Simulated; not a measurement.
**Two self-consistent states of CrSe**

An SCF can end in more than one state. Here CrSe, a known structure type filled with other elements, at an estimated volume, is run from each state found earlier: which lies lowest, and what else changes?

Program: an electronic-structure code. Level of theory: DFT, LDA, spin-orbit coupling, plane waves, PAW. These are calculated values, not measurements.

## Step 1: The cell

The structure is cubic, space group F-43m (No. 216). The conventional cell has a = 5.589 Å, b = 5.589 Å, c = 5.589 Å, α = 90.00°, β = 90.00°, γ = 90.00°. Around Se (site symmetry -43m) lie 4 Cr at 2.42 Å. Cr (site symmetry -43m) has 4 Se at 2.42 Å as nearest neighbours.

Symmetry-reduced, conventional setting; the input below types the cell that was run:

```cif
data_structure
_symmetry_space_group_name_H-M 'F-43m'
_symmetry_Int_Tables_number 216
_cell_length_a 5.5890
_cell_length_b 5.5890
_cell_length_c 5.5890
_cell_angle_alpha 90.000
_cell_angle_beta 90.000
_cell_angle_gamma 90.000
_cell_volume 174.59
loop_
_atom_site_label
_atom_site_type_symbol
_atom_site_symmetry_multiplicity
_atom_site_Wyckoff_symbol
_atom_site_fract_x
_atom_site_fract_y
_atom_site_fract_z
_atom_site_occupancy
Se1 Se 4 a 0.00000 0.00000 0.00000 1
Cr1 Cr 4 c 0.75000 0.75000 0.25000 1
```

The states: A, Cr3 along (-0.66, -0.17, -0.73), Cr4 along (-0.66, -0.17, -0.73) (spin-orbit spin); B, Cr3 along (0.71, 0.71, 0.00), Cr4 along (-0.71, -0.71, 0.00) (spin-orbit spin). Each run reads its own saved solution as saved_state.

## Step 2: State A: the run

Contents of input.yaml:

```yaml
crystal:
  lattice:
    - [0.0, 2.794513, 2.794513]
    - [5.589026, 0.0, 5.589026]
    - [2.794513, 2.794513, 0.0]
  atoms:
    - { symbol: Se, position: [0.0, 0.0, 0.0] }
    - { symbol: Se, position: [0.0, 0.5, 0.0] }
    - { symbol: Cr, position: [0.25, 0.125, 0.25], spin: 3, spin_axis: [0.19209, -0.90874, -0.37054] }
    - { symbol: Cr, position: [0.25, 0.625, 0.25], spin: 3, spin_axis: [0.19209, -0.90874, -0.37054] }
kpoints:
  mp_grid: { grid: [6, 3, 6], shift: [0, 0, 0] }
magnetization:
  noncollinear: true
  spin_orbit: true
scf:
  occupations: { method: methfessel_paxton, width: 0.0144 }
  lower_state_search: "off"
  max_iter: 200
hamiltonian:
  pseudopotentials: { kind: paw_fr }
  xc: lda
basis:
  ecutwfc: 420
  fft_grid_basis: typed
output:
  forces: true
  stress: true
  eigenvalues: true
  bader: true
  populations: true
  elf: true
  write_potential: true
  volumetric_format: npy
  dos:
    e_range: [-12, 8]
    de: 0.05
    projected: { site_lists: { Cr: [Cr], Se: [Se] } }
    method: { smearing: { sigma: 0.1, scheme: gaussian } }
checkpoint:
  read: saved_state
```

What it wrote, cut to the lines that bear on the results:

```text
Warning: output.stress: scf.convergence.dr2_threshold = 1e-7 eV (the SCF's general default) is looser than the 4e-10 eV advised for a printed stress (1e-10 eV for each atom of the cell: 4). What an SCF threshold leaves in a stress goes as its square root, and in the free energy as the [...]
Warning: RAYON_NUM_THREADS=2 ignored (pool sized by the plan → 2); use --threads N
[...]
Pseudopotentials: kind: paw_fr
Pseudopotential: Se, paw_fr, valence charge 16, recommended cutoff 420 eV (normal), Se.paw#standard-fr
Pseudopotential: Cr, paw_fr, valence charge 14, recommended cutoff 420 eV (normal), Cr.paw#standard-fr
Functional definition: SPW92
[...]
Crystal: 4 atoms, lattice volume = 87.293 Å³
Basis set: ecut = 420 eV, 1731 PW (Γ)
Bands: 72, of which v1, the nominal top of the filled ones, is band 60 counted from 1 (59 counted from 0)
Symmetry: 2 space group operations
Magnetic group: BNS 1.1 (UNI 1), of the structure as read, at distance tolerance 4.4e-5 Å
k-points: 108
Projection manifold: j_resolved (fully-relativistic pseudo-atomic orbitals)
[...]
Starting moments: Σ|m| = 6 μB on 2 of 4 sites; this step starts from the density that it was given
[...]
SCF iter   1: F=—  HF=-17412.470149 eV  |F-HF|=—  |Δ(HF+E_count)|=         —  Δρ=6.00e-3  dr2=1.77e-3  dr2_m=1.38e-2  ethr=4.12e-6  |M|=7.18e0 ∫|m|=7.51e0 μB  |m|>n=0.0e0 m-floor=0.0e0 τ_xc=1.1e-16  β_m=0.30  ⟨swp⟩=2.8  Hψ=47021  notcnv=0
[...]
spin=Noncollinear: Kerker preconditioning applied to the charge; magnetization (m_x, m_y, m_z) channels mix plain (no charge-response kernel on spin).
[...]
  site 0: m = (+0.0407, +0.0108, +0.0449) μB, |m| = 0.0615 μB  (R = 1.00 Å)
  site 1: m = (+0.0407, +0.0108, +0.0449) μB, |m| = 0.0615 μB  (R = 1.00 Å)
  site 2: m = (-2.0226, -0.5344, -2.2313) μB, |m| = 3.0586 μB  (R = 1.00 Å)
  site 3: m = (-2.0226, -0.5344, -2.2313) μB, |m| = 3.0586 μB  (R = 1.00 Å)
Free energy (F): -17412.489588 eV
[...]
E sigma→0 (E₀):  -17412.489650 eV
Entropy (-TS):   0.000250 eV (0.062 meV/atom)
Fermi energy:    9.629920 eV
Step filling:    the computed levels leave a gap of 0.0183 eV = 1.3 smearing widths at the electron count; against every level under it full and every level over it empty, smearing changes F+E_penalty+E_count by +0.105 meV and its σ→0 estimate by +0.042 meV
[...]
--- Forces (eV/Å), atoms counted from 1 ---
  atom   1  Se     0.00001106    -0.00021310     0.00002155
  atom   2  Se     0.00001106    -0.00021310     0.00002155
  atom   3  Cr    -0.00001064     0.00021279    -0.00002116
  atom   4  Cr    -0.00001064     0.00021279    -0.00002116
[...]
--- Stress (GPa, compression-positive) ---
       -1.172267      -0.003757      -0.014851
       -0.003758      -1.172372      -0.004176
       -0.014847      -0.004174      -1.172753
  P = ⅓ Tr σ = -1.1725 GPa (-11.725 kbar)
--- Band table (eV; the first three rows and the last of 108) ---
[...]
--- Löwdin populations: 4 sites ---
  site symbol       q [e]
     0     Se     16.4198
     1     Se     16.4198
     2     Cr     13.4274
     3     Cr     13.4274
  spilling = 0.005093 (of n_electrons = 60.000000)
--- Bader charges: 4 sites ---
  site symbol  charge [e]  shift [e]  m_x [muB]  m_y [muB]  m_z [muB]
     0     Se     -0.8964     0.0012    -0.1041    -0.0275    -0.1149
     1     Se     -0.8964     0.0012    -0.1041    -0.0275    -0.1149
     2     Cr      0.8964     0.0012    -2.2621    -0.5977    -2.4956
     3     Cr      0.8964     0.0012    -2.2621    -0.5977    -2.4956
  estimated error of the sums over rays = 4.1e-4 e
```

Run time: 4.1 min. Hardware: 2 threads of an Arm CPU, shared host; peak memory 1.4 GiB.

## Step 3: What state A looks like

States per cell by energy window, from dos.tsv and pdos.tsv (Gaussian smearing of 0.1 eV; eV from the Fermi level):

```csv
from,to,total,Cr d,Se p
-7.0,-6.0,0.02,0.00,0.02
-6.0,-5.0,3.12,0.41,2.30
-5.0,-4.0,4.62,1.33,3.05
-4.0,-3.0,4.25,0.89,3.26
-3.0,-2.0,0.40,0.37,0.01
-2.0,-1.0,4.82,4.54,0.14
-1.0,0.0,2.63,2.00,0.41
0.0,1.0,4.51,3.46,0.74
1.0,2.0,4.14,3.52,0.35
```

The bands computed are complete only to about 2.4 eV above the Fermi level.

Gathered by element (positive charge: electrons given up): Löwdin charges also hold the electrons that the projection spills.

| element | atoms | Bader charge (e) | Bader volume (Å³) | Löwdin charge (e) | Bader moment, size (μB) |
| --- | --- | --- | --- | --- | --- |
| Se | 2 | -0.90 | 28.8 | -0.42 | 0.16 |
| Cr | 2 | +0.90 | 14.8 | +0.57 | 3.42 |

The Löwdin projection spills 0.5 % of the electrons and depends on the orbitals chosen; where it disagrees with Bader's partition, neither is an observable.

The main site moments: Cr3 along (-0.66, -0.17, -0.73), Cr4 along (-0.66, -0.17, -0.73).

## Step 4: Run from state B

Edit input.yaml of step 2 so:

```diff
@@ -8,6 +8,18 @@
     - { symbol: Se, position: [0.0, 0.5, 0.0] }
-    - { symbol: Cr, position: [0.25, 0.125, 0.25], spin: 3, spin_axis: [0.19209, -0.90874, -0.37054] }
-    - { symbol: Cr, position: [0.25, 0.625, 0.25], spin: 3, spin_axis: [0.19209, -0.90874, -0.37054] }
+    - { symbol: Cr, position: [0.25, 0.125, 0.25], spin: 3, spin_axis: [0.70711, 0.70711, 0.0] }
+    - { symbol: Cr, position: [0.25, 0.625, 0.25], spin: -3, spin_axis: [0.70711, 0.70711, 0.0] }
+  symmetry: { detect: false }
 kpoints:
   mp_grid: { grid: [6, 3, 6], shift: [0, 0, 0] }
+  band_path:
+    path:
+      - [0.0, 0.0, 0.0]
+      - [0.5, 0.0, 0.5]
+      - [0.625, 0.5, 0.625]
+      - [0.375, 0.75, 0.75]
+      - [0.0, 0.0, 0.0]
+      - [0.5, 1.0, 0.5]
+      - [0.5, 0.5, 0.75]
+      - [0.5, 0.0, 0.5]
+    npoints: 8
 magnetization:
```

What it wrote, cut to the lines that bear on the results:

```text
Warning: output.stress: scf.convergence.dr2_threshold = 1e-7 eV (the SCF's general default) is looser than the 4e-10 eV advised for a printed stress (1e-10 eV for each atom of the cell: 4). What an SCF threshold leaves in a stress goes as its square root, and in the free energy as the [...]
Warning: RAYON_NUM_THREADS=2 ignored (pool sized by the plan → 2); use --threads N
[...]
[... 4 set-up lines as earlier in the session ...]
[...]
Crystal: 4 atoms, lattice volume = 87.293 Å³
Basis set: ecut = 420 eV, 1731 PW (Γ)
Bands: 72, of which v1, the nominal top of the filled ones, is band 60 counted from 1 (59 counted from 0)
Symmetry: 1 space group operations
k-points: 108
Projection manifold: j_resolved (fully-relativistic pseudo-atomic orbitals)
[...]
--- Forces (eV/Å), atoms counted from 1 ---
  atom   1  Se     0.07155580    -0.07155546     0.07032147
  atom   2  Se     0.07152299    -0.07152313     0.07029688
  atom   3  Cr    -0.07152961     0.07152903    -0.07029377
  atom   4  Cr    -0.07155146     0.07155207    -0.07032782
[...]
--- Stress (GPa, compression-positive) ---
       -2.581094      -0.431417       0.446093
       -0.431418      -2.581097      -0.446111
        0.446094      -0.446111      -2.571159
  P = ⅓ Tr σ = -2.5778 GPa (-25.778 kbar)
--- Band table (eV; the first three rows and the last of 108) ---
[...]
--- Löwdin populations: 4 sites ---
  site symbol       q [e]
     0     Se     16.3966
     1     Se     16.3966
     2     Cr     13.4643
     3     Cr     13.4644
  spilling = 0.004634 (of n_electrons = 60.000000)
--- Bader charges: 4 sites ---
  site symbol  charge [e]  shift [e]  m_x [muB]  m_y [muB]  m_z [muB]
     0     Se     -0.9051     0.0012     0.0444     0.0444     0.0000
     1     Se     -0.9051     0.0012    -0.0444    -0.0444     0.0000
     2     Cr      0.9051     0.0012     2.2889     2.2895    -0.0003
     3     Cr      0.9051     0.0012    -2.2888    -2.2895     0.0003
  estimated error of the sums over rays = 4.5e-4 e
```

Wall time 3.8 min (2 threads of an Arm CPU, shared host); peak memory 1.4 GiB.

## Step 5: State B: levels and charges

States per cell by energy window, from dos.tsv and pdos.tsv (Gaussian smearing of 0.1 eV; eV from the Fermi level):

```
from    to  total  Cr d  Se p
-6.0  -5.0   2.12  0.26  1.57
-5.0  -4.0   3.04  0.58  2.17
-4.0  -3.0   6.83  1.96  4.72
-3.0  -2.0   0.01  0.00  0.01
-2.0  -1.0   3.93  3.66  0.17
-1.0   0.0   3.88  3.10  0.53
 0.0   1.0   3.05  2.35  0.52
```

The bands computed are complete only to about 2.1 eV above the Fermi level.

Gathered by element (positive charge: electrons given up): Löwdin charges also hold the electrons that the projection spills.

| element | atoms | Bader charge (e) | Bader volume (Å³) | Löwdin charge (e) | Bader moment, size (μB) |
| --- | --- | --- | --- | --- | --- |
| Se | 2 | -0.91 | 28.8 | -0.40 | 0.06 |
| Cr | 2 | +0.91 | 14.8 | +0.54 | 3.24 |

Löwdin charges rest on a small set of atomic orbitals that misses 0.5 % of the electrons, so they need not add up to the cell's charge and can differ from Bader's even in sign.

The main site moments: Cr3 along (0.71, 0.71, 0.00), Cr4 along (-0.71, -0.71, 0.00).

## Step 6: Comparison

```csv
state,free energy (meV/atom),largest site moment (μB),size of the net moment (μB/cell),gap (eV),pressure (GPa),largest force (eV/Å),SCF cycles
A,23.6,3.00,7.16,metal,-1.2,0.00,11
B,0.0,2.84,0.00,metal,-2.6,0.12,15
```

What this shows: State B lies lowest, 23.6 meV per atom under state A. At the same volume their pressures differ by 1.4 GPa. Every run converged, so convergence alone does not show that a state is the lowest.

Caveats: the k mesh is coarse for a cell without a gap; the SCF threshold is loose for a stress.
